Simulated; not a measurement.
⁵⁷Fe Mössbauer parameters in LiFePO₄

Cell: a COD entry, ions relaxed with PBE at fixed cell.

```
CELL_PARAMETERS angstrom
10.08600 0.00000 0.00000
0.00000 5.93900 0.00000
0.00000 0.00000 4.78700
ATOMIC_POSITIONS crystal
Li 0.00000 0.00000 0.00000
Li 0.00000 0.50000 0.00000
Li 0.50000 0.00000 0.50000
Li 0.50000 0.50000 0.50000
Fe 0.27942 0.75000 0.02813
Fe 0.72058 0.25000 0.97187
Fe 0.22058 0.25000 0.52813
Fe 0.77942 0.75000 0.47187
P 0.09307 0.75000 0.58358
P 0.90693 0.25000 0.41642
P 0.40693 0.25000 0.08358
P 0.59307 0.75000 0.91642
O 0.09222 0.75000 0.26291
O 0.90778 0.25000 0.73709
O 0.40778 0.25000 0.76291
O 0.59222 0.75000 0.23709
O 0.45234 0.75000 0.78435
O 0.54766 0.25000 0.21565
O 0.04766 0.25000 0.28435
O 0.95234 0.75000 0.71565
O 0.16692 0.95711 0.71613
O 0.83308 0.45711 0.28387
O 0.33308 0.04289 0.21613
O 0.66692 0.54289 0.78387
O 0.83308 0.04289 0.28387
O 0.16692 0.54289 0.71613
O 0.66692 0.95711 0.78387
O 0.33308 0.45711 0.21613
```

Atoms are numbered from 1 in the order listed; like atoms form one site, named after its first atom.

Computed with an electronic-structure code: DFT, PBE+U (U = 4.0 eV on Fe d), plane waves and PAW, scalar-relativistic, collinear spin, 420 eV cutoff, Γ-centred 3×4×5 k-points, Fermi–Dirac smearing 0.02 eV. Start moments as typed (μB): 0 0 0 0 4 -4 4 -4 0 0 0 0 0 0 0 0 0 0 0 0 0 0 0 0 0 0 0 0 by atom.

Isomer shifts (against α-Fe) follow from the electron density at the nucleus, δ = α(ρ − ρ₀), with α = -0.366 mm s⁻¹ a₀³ and ρ₀ = 14904.00 a₀⁻³ from a line fitted to 10 measured compounds at this level of theory (rms miss 0.11 mm/s). ΔE_Q = ½eQV_zz(1 + η²/3)^½ with Q = 0.160 b for the 14.4 keV state. B_c is the Fermi-contact field along the atom's own moment; orbital and dipolar fields are not included.

(1) Give the isomer shift and quadrupole splitting and contact field of each Fe site.

## Answers

(1) 

```csv
site,atoms,first shell,ρ − ρ₀ (a₀⁻³),δ (mm/s),ΔE_Q (mm/s),η,|m| (μB),B_c (T)
Fe,"5, 6, 7, 8",6 O at 2.03–2.24 Å,-3.40,1.24,3.00,0.30,3.40,-29.6
```

The shift of Fe is typical of high-spin Fe(II).

At this cell the PBE+U pressure is 5 GPa, so with PBE+U the cell would grow if it were relaxed. The largest force is 0.3 eV/Å, so the atoms aren't at the calculated equilibrium and relaxing them would move these values. Runs of this kind can end above the lowest electronic state. With these PAW files V_zz is typically within 2 to 3 % of all-electron values, but misses above 10 % occur on Fe. The database positions were far from equilibrium, so the relaxed structure may not be the compound's real one. The magnetic order is the one that the run reached from its start moments, not necessarily the measured one; the program found signs of a lower order. Semilocal functionals underestimate the core's spin polarisation, so contact fields of ionic iron come out too small in magnitude.

Hardware: 4 threads of Intel Xeon Platinum 8488C (Sapphire Rapids) (x86_64; 16 cores open to the job, memory cap 10.0 GiB, no GPU), a shared host with a load of 0.2 a core. Wall time 2.2 min, CPU time 8.5 min, peak memory 4.2 GiB.
